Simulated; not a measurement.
Molecular dynamics on a 1×1×1 supercell (4 atoms) of Hg2SO (ordering on zincblende), relaxed with r2SCAN. Forces come from PBE in a PAW code: a Langevin thermostat at fixed volume, 1000 K, steps of 3 fs. Computed, non-magnetic; the trajectory is short and the cell small, so nothing here is a converged average. The structure comes from a prototype and may be hypothetical.

```yaml
crystal:
  lattice:
    - [1.9536291643, 1.1279283239, 6.5286951511]
    - [-1.9536291643, 1.1279283239, 6.5286951511]
    - [0.0, -2.2558566478, 6.5286951511]
  atoms:
    - { symbol: O, position: [2.04868e-05, 2.04868e-05, 2.04868e-05] }
    - { symbol: S, position: [0.5043906406, 0.5043906406, 0.5043906406] }
    - { symbol: Hg, position: [0.6328385269, 0.6328385269, 0.6328385269] }
    - { symbol: Hg, position: [0.1127503457, 0.1127503457, 0.1127503457] }
kpoints:
  mp_grid: { grid: [4, 4, 4] }
hamiltonian:
  xc: pbe
scf:
  occupations: { method: fermi_dirac, width: 0.086 }
md:
  ensemble: nvt_langevin
  temperature: 1000
  timestep: 3.0
  n_steps: 20
  initial_velocities: maxwell_boltzmann
  seed: 5663
```

Command: `dft run input.yaml --threads 4 --pin off --max-ram 3686MiB --backend cpu --events-out ev --progress --plain --runs-dir out`.

Question: It ran on 4 threads of Intel(R) Xeon(R) Processor @ 2.50GHz (Skylake/Cascade Lake), on a shared host, load about 0.9 per core. About how long did it take, and what peak of host memory did it reach?

Answer: About 97 s, with a peak of 0.47 GiB.

```csv
step,t (fs),T (K),free energy F from step 0 (meV/atom),kinetic energy (meV/atom),largest force (eV/Å)
0,0,750,0.0,96.9,0.10
1,3,811,2.0,104.8,0.31
2,6,710,8.7,91.7,0.59
3,9,704,17.2,91.0,0.78
4,12,643,26.2,83.0,0.90
5,15,673,35.7,87.1,1.00
6,18,682,46.1,88.1,1.09
7,21,514,54.2,66.4,1.13
8,24,520,57.6,67.2,1.13
9,27,689,57.9,89.0,1.09
10,30,739,56.5,95.5,1.04
11,33,785,53.6,101.5,0.98
12,36,966,49.7,124.9,1.07
13,39,897,46.0,115.9,1.17
14,42,1013,43.3,130.9,1.26
15,45,744,41.7,96.2,1.31
16,48,776,40.4,100.4,1.34
17,51,975,40.0,126.0,1.40
18,54,965,41.9,124.8,1.47
19,57,995,45.1,128.6,1.48
20,60,1020,50.4,131.8,1.47
```

The temperature starts at 750 K, is lowest at step 7 (514 K, 21 fs) and ends at 1020 K. The atoms start on their lattice sites with kinetic energy alone, so much of it first passes into potential energy. The first value is 3/4 of the setting, since velocities are drawn without the motion of the centre of mass and T is counted over all atoms. By the last step the atoms have moved 0.17 Å in the root mean square, the drift of the whole cell taken out, 0.21 Å at most.

Positions (Å) and forces (eV/Å) at step 20:
```
O    0.161  -0.181  -0.100    -0.033   0.176  -0.484
S   -0.088  -0.156   9.581     0.094   0.866   1.182
Hg   0.142  -0.071  12.381    -0.030  -0.250  -0.392
Hg  -0.108  -0.036   2.134    -0.030  -0.791  -0.307
```
